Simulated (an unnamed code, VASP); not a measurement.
Two plane-wave programs on SiGe

```xyz
4
Lattice="2.0513 1.1328 6.4003 -2.0513 1.1328 6.4003 0.0000 -2.2655 6.4003" Properties=species:S:1:pos:R:3 pbc="T T T"
Si    0.0000    0.0070    8.4198
Si    0.0000   -0.0070   10.7812
Ge    0.0000    0.0154   17.9622
Ge    0.0000   -0.0154    1.2388
```

Change from the starting cell: uniaxial_x strain +4.5%.

Alike in both runs: task single point; functional PBE; k mesh 8 × 8 × 8; occupations fermi-dirac, width 0.02 eV; no spin polarisation.

```csv
,VASP,unnamed code
version,VASP 6.6.1,unnamed code
potentials or method,"VASP PAW PBE potentials, release 64 (Si, Ge_d)","plane waves, PAW"
plane-wave cutoff (eV),520,420
valence electrons in the cell,36,36
```

VASP gave:

- pressure (GPa): -1.2
- largest component of the traceless stress (GPa): 3.46
- rms of the force components (eV/Å): 0.037

Task: Estimate the unnamed code's values.

Result: Pressure (GPa): -1.1; largest component of the traceless stress (GPa): 3.45; rms of the force components (eV/Å): 0.036.

A k mesh can miss the band edges.

Cost of the runs:

- unnamed code: 5.2 s of wall time on 4 threads of an Arm Neoverse V1, started by `dft run input.yaml --threads 4 --pin off --max-ram 3686MiB --backend cpu --events-out ev --progress --plain --runs-dir out`.

Each time is that of a single run on a host shared with other jobs, which can slow it. A time includes anything else that the run computed. The unnamed code was a development build. These times show the scale of the cost.
